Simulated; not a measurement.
All cells: G0W0@PBE, plasmon-pole screening, hard PAW set made for 700 eV; response cutoff 200 eV, empty bands to 200 eV, primitive cells on a 4×4×4 mesh, the pole fitted at a frequency of each cell's own, no spin-orbit coupling. Band edges are those of the mesh. The mesh is coarse, the sums aren't at the basis limit and many cells are compressed or hypothetical, so the values aren't those of the ambient crystals.

Question: Which cell has the G0W0 correction to the gap between the Kohn-Sham band edges equal to 2.75 eV?
A.
```cif
data_structure
_symmetry_space_group_name_H-M 'P 1'
_symmetry_Int_Tables_number 1
_cell_length_a 2.9751
_cell_length_b 2.9751
_cell_length_c 2.9751
_cell_angle_alpha 60.000
_cell_angle_beta 60.000
_cell_angle_gamma 60.000
_cell_volume 18.62
loop_
_atom_site_label
_atom_site_type_symbol
_atom_site_fract_x
_atom_site_fract_y
_atom_site_fract_z
_atom_site_occupancy
Si1 Si 0.00000 0.00000 0.00000 1
C1 C 0.25000 0.25000 0.25000 1
```
B.
```xyz
4
Lattice="1.4572 0.8413 4.5677 -1.4572 0.8413 4.5677 0.0000 -1.6826 4.5677" Properties=species:S:1:pos:R:3 pbc="T T T"
Rh    0.0000    0.0000    0.0000
Li    0.0000    0.0000    6.8515
O     0.0000    0.0000    3.4258
O     0.0000    0.0000   10.2773
```
C.
```
O Li
1.0
     0.00000    2.22915    2.22915
     2.22915    0.00000    2.22915
     2.22915    2.22915    0.00000
O Li
1 2
Direct
  0.00000 0.00000 0.00000
  0.25000 0.25000 0.25000
  0.75000 0.75000 0.75000
```
D.
```cif
data_structure
_symmetry_space_group_name_H-M 'P 1'
_symmetry_Int_Tables_number 1
_cell_length_a 2.8727
_cell_length_b 2.8727
_cell_length_c 2.8727
_cell_angle_alpha 60.000
_cell_angle_beta 60.000
_cell_angle_gamma 60.000
_cell_volume 16.76
loop_
_atom_site_label
_atom_site_type_symbol
_atom_site_fract_x
_atom_site_fract_y
_atom_site_fract_z
_atom_site_occupancy
Mg1 Mg 0.00000 0.00000 0.00000 1
O1 O 0.50000 0.50000 0.50000 1
```
E.
```xyz
2
Lattice="0.0000 2.4100 2.4100 2.4100 0.0000 2.4100 2.4100 2.4100 0.0000" Properties=species:S:1:pos:R:3 pbc="T T T"
Be    0.0000    0.0000    0.0000
S     1.2050    1.2050    1.2050
```

Answer: D. The others: BeS 1.27 eV, Li2O 2.33 eV, LiRhO2 1.39 eV, SiC 0.82 eV.

Model cells at fixed atoms, which needn't be the relaxed known crystals.
